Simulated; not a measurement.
## ²H nuclear quadrupole resonance in SiH8N2F6

Cell: a structure deposited in the COD, its atoms then relaxed with PBE in this cell.

Space group P6_3mc (No. 186); a = 5.8955, c = 9.5990 Å, γ = 120.00°.

| site | Wyckoff | site symmetry | x | y | z |
| --- | --- | --- | --- | --- | --- |
| Si | 2b | 3m. | 0.3333 | 0.6667 | 0.2436 |
| H3 | 6c | .m. | 0.5715 | 0.1430 | 0.4034 |
| H9 | 6c | .m. | 0.8093 | 0.9047 | 0.5542 |
| H15 | 2b | 3m. | 0.6667 | 0.3333 | 0.2612 |
| H17 | 2a | 3m. | 0.0000 | 0.0000 | 0.6962 |
| N19 | 2b | 3m. | 0.6667 | 0.3333 | 0.3682 |
| N21 | 2a | 3m. | 0.0000 | 0.0000 | 0.5891 |
| F23 | 6c | .m. | 0.0583 | 0.5292 | 0.1408 |
| F29 | 6c | .m. | 0.1955 | 0.3911 | 0.3478 |

One atom of each set is listed.

Method: Kohn–Sham DFT, PBEsol, plane waves and PAW, scalar-relativistic, 420 eV cutoff, Γ-centred 4×4×2 k-points, Fermi–Dirac smearing 0.02 eV.

²H: I = 1, Q = 2.858 mb (year-2017 value). Static lattice, zero field.

(1) Predict the zero-field ²H lines of each site.

Results:

(1) For I = 1 the lines are ν± = (3/4)|C_Q|(1 ± η/3) and ν₀ = |C_Q|η/2.

```csv
site,atoms,V_zz (10²¹ V/m²),C_Q (MHz),η,line frequencies (MHz)
H3,6,3.13,0.216,0.01,"0.00100, 0.162, 0.163"
H9,6,3.13,0.216,0.01,"0.00054, 0.162, 0.163"
H15,2,3.20,0.221,0.00,0.166
H17,2,3.20,0.221,0.00,0.166
```

An axis of threefold or higher order runs through H15 and H17, so V_zz lies along it and η is zero. At H3 and H9 V_zz points along its bond to N (within 1°) in each case.

The lattice is static: at room temperature ammonium may turn and average the couplings of its hydrogen. The entry's hydrogen positions were far off; the other atoms hardly move on relaxation.

The run behind this (34 atoms in its input) needed 28 s on one thread of Arm Neoverse V1. Launch command: `dft run input.yaml --threads 1 --pin off --max-ram 2560MiB --backend cpu --events-out ev --progress --plain --runs-dir out`. The host was shared, so the time is rough. The program was a development build.
